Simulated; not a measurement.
Relaxation: LaRuO$_{3}$

Run with:

```bash
dft run input.yaml --threads 2 --pin off --max-ram 4096MiB --backend cpu --events-out ev --progress --plain --runs-dir out
```

input.yaml:

```yaml
crystal:
  lattice:
    - [4.16219809, 0.0, 0.0]
    - [0.0, 4.16219809, 0.0]
    - [0.0, 0.0, 4.16219809]
  atoms:
    - { symbol: Ru, position: [0.0, 0.0, 0.0], spin: 5.0 }
    - { symbol: O, position: [0.5, 0.0, 0.0] }
    - { symbol: O, position: [0.0, 0.5, 0.0] }
    - { symbol: O, position: [0.0, 0.0, 0.5] }
    - { symbol: La, position: [0.5, 0.5, 0.5] }
kpoints:
  mp_grid: { grid: [6, 6, 6], shift: [0, 0, 0] }
magnetization:
  spin_polarized: true
scf:
  occupations: { method: fermi_dirac, width: 0.0519 }
  lower_state_search: "off"
hamiltonian:
  pseudopotentials: { kind: paw }
  xc: r2scan
basis:
  ecutwfc: 500
  fft_grid_basis: typed
relax:
  max_steps: 60
  cell: { p_target: 5.0 }
  f_tol: 0.03
output:
  forces: true
  stress: true
  eigenvalues: true
  bader: true
  populations: true
  elf: true
  write_potential: true
  volumetric_format: npy
  dos:
    e_range: [-12, 8]
    de: 0.05
    projected: { site_lists: { La: [La], O: [O], Ru: [Ru] } }
  write_density: true
checkpoint:
  read: saved_state
```

Origin of the cell: a known structure type with other elements, at an estimated volume, so it need not be a known compound.

The saved state is a converged single point of the same cell. Its moments changed on the way.

Output (shortened):

```
La: projections on atomic orbitals take those of the free atom [Kr 4d10] 4f0 5s2 5p6 5d1 6s2, of charge +0.00 (hamiltonian.pseudopotentials.projection_atoms); the dataset's partial waves leav […]
Pseudopotentials: kind: paw
Pseudopotential: Ru, paw, valence charge 16, recommended cutoff 500 eV (meta_gga), Ru.paw
Pseudopotential: O, paw, valence charge 6, recommended cutoff 500 eV (meta_gga), O.paw
Pseudopotential: La, paw, valence charge 11, recommended cutoff 500 eV (meta_gga), La.paw
Functional definition: r2SCAN
  exchange = r2scan_x(k0 = k0, k1 = k1, a1 = a1)
  correlation = r2scan_c
scf.n_extra_bands: the run solves 35 bands and not the automatic 30, as the state that it takes up was solved on those
Crystal: 5 atoms, lattice volume = 72.105 Å³
Basis set: ecut = 500 eV, 1839 PW (Γ), exchange–correlation on 128×128×128 points (64 copies of the dense FFT grid, shifted against one another)
[… 16 lines left out …]
Starting moments: Σ|m| = 5 μB on 1 of 5 sites; this step starts from the density that it was given
Functional: x = r2scan, c = r2scan; τ floored in thin density (d = 2e-4 eV/Å³)
SCF iter   1: F=-13863.698864 eV  HF=-13863.418437 eV  Δρ=1.23e-2  dr2=1.75e-2  dr2_τ=4.13e-2  dr2_m=1.39e-2  M=1.184 μB ∫|m|=1.330 μB
SCF iter   2: F=-13863.710647 eV  HF=-13863.612845 eV  Δρ=9.09e-3  dr2=9.36e-3  dr2_τ=5.26e-3  dr2_m=8.76e-3  M=1.172 μB ∫|m|=1.310 μB  κ⁻¹=1.0e0(r=1)
SCF iter   3: F=-13863.714980 eV  HF=-13863.702221 eV  Δρ=2.87e-3  dr2=6.84e-5  dr2_τ=2.20e-4  dr2_m=4.71e-3  M=1.168 μB ∫|m|=1.299 μB  κ⁻¹=2.0e-2(r=2)
SCF iter   4: F=-13863.715668 eV  HF=-13863.709166 eV  Δρ=2.08e-3  dr2=2.02e-5  dr2_τ=1.04e-4  dr2_m=2.83e-3  M=1.164 μB ∫|m|=1.290 μB  κ⁻¹=3.4e-4(r=3)
SCF iter   5: F=-13863.716037 eV  HF=-13863.712538 eV  Δρ=1.61e-3  dr2=8.56e-6  dr2_τ=5.41e-5  dr2_m=1.71e-3  M=1.162 μB ∫|m|=1.284 μB  κ⁻¹=1.3e-4(r=4)
SCF iter   6: F=-13863.716257 eV  HF=-13863.714352 eV  Δρ=1.26e-3  dr2=6.51e-7  dr2_τ=2.83e-5  dr2_m=1.03e-3  M=1.160 μB ∫|m|=1.279 μB  κ⁻¹=3.9e-6(r=5)
[… 2 lines left out …]
SCF iter   9: F=-13863.716595 eV  HF=-13863.716446 eV  Δρ=8.50e-5  dr2=2.44e-6  dr2_τ=2.90e-7  dr2_m=1.96e-6  M=1.156 μB ∫|m|=1.264 μB  κ⁻¹=2.1e-2(r=2)
SCF iter  10: F=-13863.716604 eV  HF=-13863.716531 eV  Δρ=4.56e-5  dr2=1.49e-6  dr2_τ=2.92e-8  dr2_m=2.36e-7  M=1.156 μB ∫|m|=1.262 μB  κ⁻¹=5.4e-4(r=3)
SCF iter  11: F=-13863.716609 eV  HF=-13863.716601 eV  Δρ=2.21e-5  dr2=4.72e-7  dr2_τ=6.56e-9  dr2_m=3.11e-8  M=1.156 μB ∫|m|=1.261 μB  κ⁻¹=2.5e-4(r=4)
SCF iter  12: F=-13863.716609 eV  HF=-13863.716606 eV  Δρ=6.71e-6  dr2=6.22e-8  dr2_τ=1.94e-9  dr2_m=7.64e-9  M=1.155 μB ∫|m|=1.260 μB  κ⁻¹=5.2e-5(r=5)
SCF iter  13: F=-13863.716610 eV  HF=-13863.716607 eV  Δρ=6.30e-6  dr2=2.50e-8  dr2_τ=1.45e-9  dr2_m=9.82e-9  M=1.155 μB ∫|m|=1.260 μB  κ⁻¹=8.0e-6(r=6)
SCF iter  14: F=-13863.716610 eV  HF=-13863.716610 eV  Δρ=1.94e-6  dr2=5.67e-9  dr2_τ=7.43e-11  dr2_m=1.58e-10  M=1.156 μB ∫|m|=1.260 μB
relax step   1: F+E_penalty+E_count = -13863.716610 eV  Δ(F+E_penalty+E_count) = +0.000e0 eV  max|allowed force component| = 0.0 eV/Å  Δτ_max = 0.0000 Å  P = -21.748 GPa  Ω = 72.105 Å³  (14 S […]
relax step   2: F+E_penalty+E_count = -13864.503886 eV  Δ(F+E_penalty+E_count) = -7.873e-1 eV  max|allowed force component| = 0.0 eV/Å  Δτ_max = 0.0000 Å  P = +0.037 GPa  Ω = 62.066 Å³  energ […]
relax step   3: F+E_penalty+E_count = -13864.464711 eV  Δ(F+E_penalty+E_count) = +3.918e-2 eV  max|allowed force component| = 0.0 eV/Å  Δτ_max = 0.0000 Å  P = +6.931 GPa  Ω = 60.160 Å³  energ […]
relax step   4: F+E_penalty+E_count = -13864.483690 eV  Δ(F+E_penalty+E_count) = -1.898e-2 eV  max|allowed force component| = 0.0 eV/Å  Δτ_max = 0.0000 Å  P = +4.927 GPa  Ω = 60.682 Å³  energ […]
relax step   5: F+E_penalty+E_count = -13864.483111 eV  Δ(F+E_penalty+E_count) = +5.788e-4 eV  max|allowed force component| = 0.0 eV/Å  Δτ_max = 0.0000 Å  P = +4.999 GPa  Ω = 60.663 Å³  energ […]
relax step   6: F+E_penalty+E_count = -13864.475502 eV  Δ(F+E_penalty+E_count) = +7.609e-3 eV  max|allowed force component| = 0.0 eV/Å  Δτ_max = 0.0000 Å  P = +5.034 GPa  Ω = 60.663 Å³  stress off target by 3.41e-2 GPa […]
SCF 6 converged in 9 iterations: F = -13864.475502 eV  dr2 = 1.38e-11
basis re-selected at this cell: Δ(F+E_penalty+E_count) = +7.609e-3 eV, ΔP = +0.035 GPa vs the last step (what re-selecting the basis moved, of the pressure what is left beyond the Pulay corre […]
SCF converged after 9 iterations
Stability not checked: this state was not tested for a lower state beside it, because the mixer in use, unlike msr1, does not test its closes by its own steps (another_mixer; see scf.mixing.algorithm and scf.lower_state_search)
Magnetization: 0.9524 μB (22.9762 up, 22.0238 down)
Absolute magnetization: 1.0082 μB (∫|ρ↑−ρ↓|, with the PAW one-centre terms)
Spin contamination: 0.0073 ħ² per cell (⟨S²⟩ above its minimum at these occupations)
Per-site moments (μB) at R_I (Å): [(0.563618, 0.810406), (0.066903, 0.810406), (0.066903, 0.810406), (0.066903, 0.810406), (-0.005473, 1.146087)]
Free energy (F): -13864.475502 eV
Harris-Foulkes:  -13864.475502 eV  (|F-HF|=7.28e-12)
Internal energy: -13864.455472 eV  (E = F + TS)
E sigma→0 (E₀):  -13864.465487 eV
Entropy (-TS):   -0.020030 eV (-4.006 meV/atom)
Fermi energy:    15.988573 eV
--- Per-component energies (eV) ---
  E_band       = -119.182582
  E_kinetic    = 1237.050657
  E_local      = -3074.433154  (includes V_loc(G=0)·N_el)
  E_nonlocal   = 585.219778
  E_hartree    = 1117.430824
  E_xc         = -537.052599
  E_vxc        = -742.816729  (∫ρ·V_xc dr)
  E_paw        = -9399.089366  (= ΣΔE_a)
  E_vpaw       = -404.995529  (= ΣTr[D̂ρ^β])
  E_aug_tail   = 0.003131  (compensation charges beyond the density's cutoff)
  E_vtau       = 45.927600  (kinetic-family band-sum trace: ∫τ·v_τ [+ j·A + Jᵃ·Aᵃ] dr)
  E_ewald      = -3793.246479
  E_core_change = -0.338266  (= ΣΔE_core)
  E_smearing   = -0.020030  (= −TS)
  Σ components = -13864.475502   (vs F -13864.475502, Δ=0.00e0)
--- Forces (eV/Å), atoms counted from 1 ---
  atom   1  Ru    -0.000000    -0.000000     0.000000
  atom   2  O     -0.000000    -0.000000    -0.000000
  atom   3  O      0.000000     0.000000     0.000000
  atom   4  O     -0.000000     0.000000     0.000000
  atom   5  La     0.000000    -0.000000    -0.000000
  max |Σ_I F_I| component: 0.0 eV/Å
--- Stress (GPa, compression-positive) ---
        5.034127       0.000000      -0.000000
        0.000000       5.034127       0.000000
       -0.000000       0.000000       5.034127
  P = ⅓ Tr σ = 5.0341 GPa (50.341 kbar)
--- Relaxed structure (5 steps of the walk, 5 accepted, 1 SCFs on fresh bases) ---
  F+E_penalty+E_count = -13864.475502 eV   max|allowed force component| = 0.0 eV/Å   (the final SCF, on the basis selected at the relaxed cell)
  cell:  # Å, volume = 60.6632 Å³
    - [3.929240, 0.0, 0.0]
    - [0.0, 3.929240, 0.0]
    - [0.0, 0.0, 3.929240]
  atoms:
    - { symbol: Ru, position: [0.0, 0.0, 0.0] }
    - { symbol: O, position: [0.500000, 0.0, 0.0] }
    - { symbol: O, position: [0.0, 0.500000, 0.0] }
    - { symbol: O, position: [0.0, 0.0, 0.500000] }
    - { symbol: La, position: [0.500000, 0.500000, 0.500000] }
--- Löwdin populations: 5 sites ---
  site symbol       q [e]    m [muB]
     0     Ru     14.8830     0.6949
     1      O      6.6712     0.0828
     2      O      6.6712     0.0828
     3      O      6.6712     0.0828
     4     La      9.9577     0.0035
  spilling = 0.003241 (of n_electrons = 45.000000)
--- Bader charges: 5 sites ---
  site symbol  charge [e]  shift [e]    m [muB]
     0     Ru      1.5899     0.0023     0.7296
     1      O     -1.2328     0.0008     0.0751
     2      O     -1.2328     0.0008     0.0751
     3      O     -1.2328     0.0008     0.0751
     4     La      2.1086     0.0000    -0.0026
  estimated error of the sums over rays = 4.3e-4 e
```

The starting structure.

Space group Pm-3m (No. 221); the run's cell has a = 4.162 Å, b = 4.162 Å, c = 4.162 Å, α = 90.00°, β = 90.00°, γ = 90.00°. Shortest distances: O–Ru 2.08 Å, O–O 2.94 Å, La–O 2.94 Å.

The relaxed structure.

Space group Pm-3m (No. 221); the run's cell has a = 3.929 Å, b = 3.929 Å, c = 3.929 Å, α = 90.00°, β = 90.00°, γ = 90.00°. Shortest distances: O–Ru 1.96 Å, O–O 2.78 Å, La–O 2.78 Å, La–Ru 3.40 Å.

```yaml
Enthalpy_lowered_by: 223.2 meV/atom
Volume_change: -15.87 %
Final_pressure: 5.03 GPa
Relaxation_steps_listed: 6
Gap_on_the_mesh: none (metal)
Site_moments_at_the_end_small_spheres_which_read_low: Ru1 +0.6 μB
Total_moment: 0.95 μB
```

Caveats: no spin-orbit coupling, though heavy elements are present; the magnetic state was chosen at the start cell and may not be the lowest after relaxing; the relaxation held the start's symmetry, so the end may be a saddle point.

It ran for 41 s on 2 threads of Intel(R) Xeon(R) 6975P-C (Granite Rapids), on a shared host, peak memory 0.64 GiB, from a saved density.
